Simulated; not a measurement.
All numbers below come from DFT PBE, scalar-relativistic, plane waves, PAW. Cutoff 420 eV, Γ-centred meshes of about 0.25 Å⁻¹ or finer for metals and 0.3 Å⁻¹ for insulators (2π included), Gaussian smearing. No spin polarisation.

Relaxed structures of Zr4Sb, with energies over the first row. Coordination counts Zr atoms around Sb (those within 1.25 times the shortest such distance or 1.15 times the sum of covalent radii; a plus sign parts nearer from farther groups).

| # | form | sites | V (Å³/atom) | coordination | ΔE (meV/atom) |
| --- | --- | --- | --- | --- | --- |
| 1 | R-3m | Zr 6c, 6c; Sb 3a | 23.6 | Sb 6 | 0 |
| 2 | I4/mmm | Zr 8j; Sb 2a | 23.7 | Sb 8+8 | 209 |

A further structure, relaxed alike:

```cif
data_structure
_symmetry_space_group_name_H-M 'P4/nbm:1'
_symmetry_Int_Tables_number 125
_cell_length_a 6.5511
_cell_length_b 6.5511
_cell_length_c 5.6957
_cell_angle_alpha 90.000
_cell_angle_beta 90.000
_cell_angle_gamma 90.000
_cell_volume 244.44
loop_
_atom_site_label
_atom_site_type_symbol
_atom_site_symmetry_multiplicity
_atom_site_Wyckoff_symbol
_atom_site_fract_x
_atom_site_fract_y
_atom_site_fract_z
_atom_site_occupancy
Zr1 Zr 8 m 0.65219 0.84781 0.26979 1
Sb1 Sb 2 a 0.50000 0.50000 0.00000 1
```

Task: Place it among the others.

Result: It is the lowest, 119 meV/atom below row 1, with space group P4/nbm (No. 125) and 24.4 Å³/atom. Counting Zr atoms around Sb, this cell has Sb 8 and row 1 has Sb 6. Around Zr lie 1 Zr at 2.82 Å, 2 Sb at 2.92 Å, 3 Zr at 3.19–3.29 Å and 7 Zr at 3.52–3.66 Å; Sb has 8 Zr at 2.92 Å.

Spin–orbit coupling, which can matter for Sb, is left out. Trial moments fell under 0.15 μB along the way in P4/nbm, R-3m and I4/mmm; another start might hold them. With atoms moved at random, the further cell came back. Row 1 and row 2 had no clear such test and can be saddle points. Some structure types and database cells were kept out of the candidates from the start, so a known form may be missing.

Wall time of the runs, where recorded: PBE single point (3 runs, 5 to 10 atoms), 6.8 to 36 s each on one thread; PBE cell relaxation (3 runs, 5 to 10 atoms), 43 s to 2 min each on one thread; PBE phonon run, 6.5 min on 3 threads. They ran on AMD EPYC 9R45 (Zen 5). Launch command of the longest: `dft run input.yaml --threads 3 --pin off --max-ram 7680MiB --backend cpu --events-out ev --progress --plain --runs-dir out`. Each time covers all that its run computed. The hosts were shared, so the times are rough. The program was a development build.
